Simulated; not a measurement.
Computed with DFT PBE, scalar-relativistic, plane waves, PAW. Settings: cutoff 420 eV, Γ-centred meshes spaced at most about 0.3 Å⁻¹, and about 0.25 Å⁻¹ or finer for metals (2π included), Gaussian smearing. Spin is collinear in cells that carry moments; the others ran without spin or lost their moments.

All energies are static (0 K, no zero-point motion).

Question: Order these relaxed structures of PbAuCl3 by energy, lowest first, with the energy over the lowest of them.
A.
(parallel moments up to 0.4 μB)
```
Pb Au Cl
1.0
     6.10115    0.00000    0.00000
    -3.05057    5.28375    0.00000
     0.00000    0.00000    5.32205
Pb Au Cl
1 1 3
Direct
  0.00000 0.00000 0.50000
  0.00000 0.00000 0.00000
  0.50000 0.00000 0.00000
  0.00000 0.50000 0.00000
  0.50000 0.50000 0.00000
```

B.
(no moments)
```
Pb Au Cl
1.0
     6.04944    0.00000    0.00000
    -3.02472    5.23897    0.00000
     0.00000    0.00000    5.43685
Pb Au Cl
1 1 3
Direct
  0.00000 0.00000 0.50000
  0.00000 0.00000 0.00000
  0.50000 0.00000 0.50000
  0.00000 0.50000 0.50000
  0.50000 0.50000 0.50000
```

C.
(no moments)
```
Pb Au Cl
1.0
     3.48765   -4.29311    0.00000
     3.48765    4.29311    0.00000
     0.00000    0.00000    5.61715
Pb Au Cl
1 1 3
Direct
  0.00000 0.00000 0.00000
  0.50000 0.50000 0.50000
  0.00000 0.00000 0.50000
  0.00000 0.50000 0.00000
  0.50000 0.00000 0.00000
```

Answer: C (0 meV/atom), B (220 meV/atom), A (472 meV/atom). Forms: C Cmmm; B P6/mmm; A P6/mmm. Counting Cl atoms around Au and Pb (those within 1.25 times the shortest such distance or 1.15 times the sum of covalent radii; a plus sign parts nearer from farther groups; the shortest distance is added where it is long for a bond): C has Pb 6, Au 2+10 from 3.5 Å; B has Pb 6 from 3.0 Å, Au 12 from 4.1 Å; A has Pb 12 from 4.0 Å, Au 6 from 3.1 Å. All come from invented guesses. The lowest form computed isn't among them: it has the cubic perovskite type, space group Pm-3m (No. 221), 27.1 Å³/atom and lies 108 meV/atom below the best shown.

Spin–orbit coupling, which can matter for Au and Pb, is left out. Another magnetic order may lie lower. Cells relaxed within their symmetry can be saddle points. Some structure types and database cells were kept out of the candidates from the start, so a known form may be missing.
